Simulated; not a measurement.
Level of theory: DFT PBE, scalar-relativistic, plane waves, PAW. All cells share a 420 eV cutoff and Γ-centred k meshes spaced at most about 0.3 Å⁻¹ (2π included). No spin polarisation in the final relaxations.

Temperature and zero-point effects are left out.

Compare these two cells of BeCl2, each relaxed at this level.

A.

Space group C2 (No. 5). a = 11.470 Å, b = 15.569 Å, c = 9.668 Å, α = 90.00°, β = 120.12°, γ = 90.00°
```tsv
atom	site	symmetry	x	y	z
Be	4c	1	0.8316	0.8501	0.5163
Be	4c	1	0.4987	0.4826	0.1816
Be	4c	1	0.3489	0.6673	0.4812
Be	4c	1	0.3066	0.0000	0.8067
Cl	4c	1	0.2735	0.2262	0.4522
Cl	4c	1	0.3774	0.3771	0.7459
Cl	2b	2	0.5000	0.3701	0.5000
Cl	4c	1	0.6788	0.9290	0.3616
Cl	4c	1	0.5645	0.5647	0.3707
Cl	2a	2	0.5000	0.5476	0.0000
Cl	4c	1	0.8055	0.9442	0.1072
Cl	2b	2	0.5000	0.7456	0.5000
Cl	4c	1	0.7339	0.1271	0.2492
Cl	2a	2	0.5000	0.9990	0.0000
```

B.

Space group Im-3m (No. 229). a = 12.264 Å, b = 12.264 Å, c = 12.264 Å, α = 90.00°, β = 90.00°, γ = 90.00°
```json
{"atom": "Be", "site": "16f", "symmetry": ".3m", "x": "0.1523", "y": "0.1523", "z": "0.1523"}
{"atom": "Cl", "site": "8c", "symmetry": ".-3m", "x": "0.2500", "y": "0.2500", "z": "0.2500"}
{"atom": "Cl", "site": "24h", "symmetry": "m.m2", "x": "0.1976", "y": "0.1976", "z": "0.0000"}
```

Question: Which form is favoured at zero pressure, and by what margin per atom?

Answer: A is lower, by 44 meV/atom. A has space group C2 (No. 5), 31.1 Å³/atom and a gap of 6.09 eV on its mesh; B has space group Im-3m (No. 229), 38.4 Å³/atom and a gap of 5.68 eV. The denser one is the lower, and pressure would at first widen the difference. In A, Be on its first site has 4 Cl at 2.03–2.05 Å; Be on its second site has 4 Cl at 2.03–2.05 Å; Cl on a site of symmetry 1 is surrounded by 2 Be at 2.03 Å; 11 more sites not described. In B, Be is surrounded by 4 Cl at 2.03–2.08 Å; Cl on a site of symmetry -3m has 2 Be at 2.08 Å; Cl on a site of symmetry mm2 is surrounded by 2 Be at 2.03 Å. Both come from invented guesses. The part of the Crystallography Open Database at hand lists BeCl2 in space groups No. 72, 142, 154; no cell shown has one of them.

Kohn–Sham gaps at this level usually fall short of measured ones. Cells relaxed within their symmetry can be saddle points. The C2 cell of BeCl2 came from shaking the Im-3m one.

Of two of the runs behind this (PBE cell relaxation; inputs of 24 atoms), the shorter took 5.9 min of wall time and the longer 21 min, on one thread of Arm Neoverse V1. Launch command: `dft run input.yaml --threads 1 --pin off --max-ram 2560MiB --backend cpu --events-out ev --progress --plain --runs-dir out`. The hosts were shared with other jobs. The program was a development build.
